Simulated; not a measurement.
## Energy ranking of Cd2Te structures

Theory: DFT PBE, scalar-relativistic, plane waves, PAW. Settings: cutoff 420 eV, Γ-centred meshes spaced at most about 0.3 Å⁻¹, and about 0.25 Å⁻¹ or finer for metals (2π included), Gaussian smearing. No spin polarisation.

The zero of energy is the elements' standard structures at the same level; no fitted shifts are applied.

All energies are static (0 K, no zero-point motion). Larger cells and other orderings weren't all tried, so the list isn't exhaustive. For metals, differences of a few meV/atom aren't resolved. These runs have no spin–orbit coupling, which can matter for Te. The reference form of Te is held partly by dispersion forces, which this level lacks.

Invented guesses were relaxed alike, and ends that match in structure were merged. ΔE counts from the first row. Coordination counts Te atoms around Cd (those within 1.25 times the shortest such distance or 1.15 times the sum of covalent radii; a plus sign parts nearer from farther groups; the shortest distance is added where it is long for a bond; a slash parts the counts of unlike sites). The ends were matched against large subsets of the Crystallography Open Database and the Materials Project, so a missing match doesn't prove that a structure is unreported.

```csv
#,reached from,type and space group,atoms,Å³/atom,coordination,ΔE (meV/atom),gap on mesh (eV),in databases
1,SnSe2 type (P-3m1),"anti-cadmium iodide, P-3m1 (No. 164)",3,28.5,Cd 3,0,0.00,no match
2,P2Os type (Pnnm),Pnnm (No. 58),6,33.0,Cd 3,2,0.00,no match
3,MgIn2 type (R32),R32 (No. 155),6,29.3,Cd 2/6,18,0.00,no match
4,a cell proposed by chemical analogy,P4/nmm (No. 129),6,33.5,Cd 4/4 from 3.8 Å,19,0.00,no match
5,TaS2 type (R3m),R3m (No. 160),3,29.2,Cd 3/3+1,43,0.00,no match
6,NbS2 type (R-3m),R-3m (No. 166),3,29.4,Cd 3+1,52,0.00,no match
7,AlB2 type (P6/mmm),"AlB2, P6/mmm (No. 191)",3,28.1,Cd 6 from 3.5 Å,236,0.00,no match
```

The first two are tied within the noise. The first: Space group P-3m1 (No. 164), trigonal, a = 4.301 Å, c = 5.339 Å. Cd is surrounded by 3 Te at 3.03 Å and 3 Cd at 3.10 Å; Te has 6 Cd at 3.03 Å. Its energy over the elements is −0.13 eV/atom. A negative formation energy is needed for stability but isn't enough: competing phases decide. An observed structure of this formula, if there is one, may be missing.

```cif
data_structure
_symmetry_space_group_name_H-M 'P 1'
_symmetry_Int_Tables_number 1
_cell_length_a 4.3010
_cell_length_b 4.3010
_cell_length_c 5.3392
_cell_angle_alpha 90.000
_cell_angle_beta 90.000
_cell_angle_gamma 120.000
_cell_volume 85.53
loop_
_atom_site_label
_atom_site_type_symbol
_atom_site_fract_x
_atom_site_fract_y
_atom_site_fract_z
_atom_site_occupancy
Cd1 Cd 0.33333 0.66667 0.32623 1
Cd2 Cd 0.66667 0.33333 0.67377 1
Te1 Te 0.00000 0.00000 0.00000 1
```

The second: Space group Pnnm (No. 58), orthorhombic, a = 6.139 Å, b = 7.230 Å, c = 4.467 Å. Cd has 1 Cd at 2.76 Å and 3 Te at 3.05–3.06 Å; Te has 6 Cd at 3.05–3.06 Å. Counting Te atoms around Cd, the first and the second both have Cd 3. Cells relaxed within their symmetry can be saddle points.

```
CELL_PARAMETERS angstrom
6.13859 0.00000 0.00000
0.00000 7.23011 0.00000
0.00000 0.00000 4.46723
ATOMIC_POSITIONS crystal
Cd 0.31338 0.89310 0.50000
Cd 0.68662 0.10690 0.50000
Cd 0.18662 0.39310 0.00000
Cd 0.81338 0.60690 0.00000
Te 0.50000 0.50000 0.50000
Te 0.00000 0.00000 0.00000
```

The two tied structures hold the extra cadmium electrons in different ways. Formally this is Cd(I), with one 5s electron per metal atom left for Cd–Cd bonding. In Pnnm the short 2.76 Å contact suggests σ-bonded Cd₂²⁺ pairs, while in P-3m1 the bonding is probably spread over three longer contacts. The tie implies little energetic preference between the two, though the much smaller volume of P-3m1 should favour it under pressure. The zero gap of the paired structure is less secure evidence of a metal, since PBE tends to underestimate gaps.

Density alone doesn't set the ranking: the AlB2 type is the most compact yet lies highest, probably because all its Cd–Te contacts are stretched. Even in the two lowest structures these contacts are longer than in tetrahedral CdTe, consistent with weaker individual bonds around six-coordinate Te.

CdTe is the only well-established compound of this system, so Cd2Te would be expected to disproportionate into CdTe and cadmium metal, which the negative formation energy doesn't contradict.
